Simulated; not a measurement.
# SbRu (CsCl type): a single-point run

Aim: a sound single-point run of SbRu (CsCl type). The structure is shown as the input types it.

Computed with an electronic-structure code (DFT, PBE, all-electron LAPW, scalar-relativistic, unless a step's input says otherwise).

## 1. The structure to begin with

It takes space group Pm-3m (No. 221, cubic). The conventional cell has a = 2.634 Å, b = 2.634 Å, c = 2.634 Å, α = 90.00°, β = 90.00°, γ = 90.00°. Ru (site symmetry m-3m) is surrounded by 8 Sb at 2.28 Å. Sb (site symmetry m-3m) has 8 Ru at 2.28 Å as nearest neighbours.

Coordinates:

```xyz
2
Lattice="2.6343 0.0000 0.0000 0.0000 2.6343 0.0000 0.0000 0.0000 2.6343" Properties=species:S:1:pos:R:3 pbc="T T T"
Ru    0.0000    0.0000    0.0000
Sb    1.3171    1.3171    1.3171
```

## 2. The calculation

input.yaml

```yaml
crystal:
  lattice:
    - [2.6342898716, 0.0, 0.0]
    - [0.0, 2.6342898716, 0.0]
    - [0.0, 0.0, 2.6342898716]
  atoms:
    - { symbol: Ru, position: [0.0, 0.0, 0.0] }
    - { symbol: Sb, position: [0.5, 0.5, 0.5] }
kpoints:
  mp_grid: { grid: [12, 11, 13] }
scf:
  occupations: { method: fermi_dirac, width: 0.1 }
  max_iter: 50
hamiltonian:
  xc: pbe
  pseudopotentials: { kind: all_electron, lapw: { basis_error: 0.001 } }
output:
  forces: true
  stress: true
  eigenvalues: true
  populations: true
```

The run is started by

```console
$ dft run input.yaml --threads 1 --pin off --max-ram 2048MiB --backend cpu --events-out ev --progress --plain --runs-dir out
```

**Question.** How will this run end, and is anything wrong with its input?

The run converged and reported no error, with warnings (symmetry narrowed by mesh). It gives a pressure of 505 GPa, which is large; a structure far from rest gives such values too, whatever the setting.

The suspect setting: kpoints.mp_grid.grid is [12, 11, 13]. Unequal divisions along equivalent axes break the crystal's symmetry in the sampling.

The test: set kpoints.mp_grid.grid to [12, 12, 12].

Run times: of two timed runs behind this (inputs of 2 atoms), the shorter took 64 s of wall time and the longer 3.6 min, on one thread of Arm Neoverse N1. The hosts were shared, and the program was a development build.
